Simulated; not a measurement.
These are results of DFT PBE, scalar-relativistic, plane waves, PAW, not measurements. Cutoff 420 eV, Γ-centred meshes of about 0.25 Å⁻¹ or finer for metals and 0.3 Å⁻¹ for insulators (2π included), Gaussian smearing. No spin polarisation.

Temperature and zero-point effects are left out.

Two forms of Zr₃ZnN₃ were relaxed alike.

A. Space group P6_3/m (No. 176), hexagonal, a = 6.931 Å, c = 4.524 Å. Zr has 4 N at 2.17–2.32 Å, 1 N at 2.68 Å, 1 Zn at 2.80 Å, 2 Zn at 3.01 Å and 4 Zr at 3.18 Å; Zn has 3 N at 2.02 Å, 3 Zr at 2.80 Å and 6 Zr at 3.01 Å; around N lie 1 Zn at 2.02 Å, 4 Zr at 2.17–2.32 Å and 1 Zr at 2.68 Å.

B. Space group R3m (No. 160), trigonal, a = 3.230 Å, c = 30.571 Å. Around Zr on its first site lie 6 N at 2.23–2.29 Å and 3 Zn at 3.15 Å; Zr on its second site is surrounded by 3 N at 2.27 Å, 3 Zn at 2.99 Å and 9 Zr at 3.21–3.23 Å; Zr on its third site has 6 N at 2.28–2.31 Å and 12 Zr at 3.21–3.28 Å; Zn is surrounded by 3 N at 2.28 Å and 6 Zr at 2.99–3.15 Å; N on its first site is surrounded by 6 Zr at 2.29–2.31 Å; 2 more sites not described.

Question: Which would you expect to be lower, and how large is the difference?

Answer: B is lower, by 200 meV/atom. A has space group P6_3/m (No. 176), 13.4 Å³/atom and no gap on its mesh; B has space group R3m (No. 160), 13.2 Å³/atom and no gap. Counting N atoms around Zn and Zr (those within 1.25 times the shortest such distance or 1.15 times the sum of covalent radii; a plus sign parts nearer from farther groups; the shortest distance is added where it is long for a bond; a slash parts the counts of unlike sites), A has Zr 4+1, Zn 3 and B has Zr 3/6, Zn 3 from 2.3 Å. Both come from trial cells of a structure search, whose lowest cell (P4/mmm, 13.0 Å³/atom) lies 63 meV/atom below the lower of the two.

Trial moments fell under 0.15 μB along the way in P6_3/m and R3m; another start might hold them. Cells relaxed within their symmetry can be saddle points. Some candidate types were left out of the draw beforehand, so a known form may be missing.

Wall time of the runs with 7 to 14 atoms in the input, where recorded: PBE single point (2 runs), 43 to 54 s each; PBE cell relaxation (3 runs), 2.6 to 7 min each. They ran on one thread of AMD EPYC 7R43 (Zen 3). Launch command: `dft run input.yaml --threads 1 --pin off --max-ram 2560MiB --backend cpu --events-out ev --progress --plain --runs-dir out`. This isn't a like-for-like benchmark. The hosts were shared with other jobs. The program was a development build.
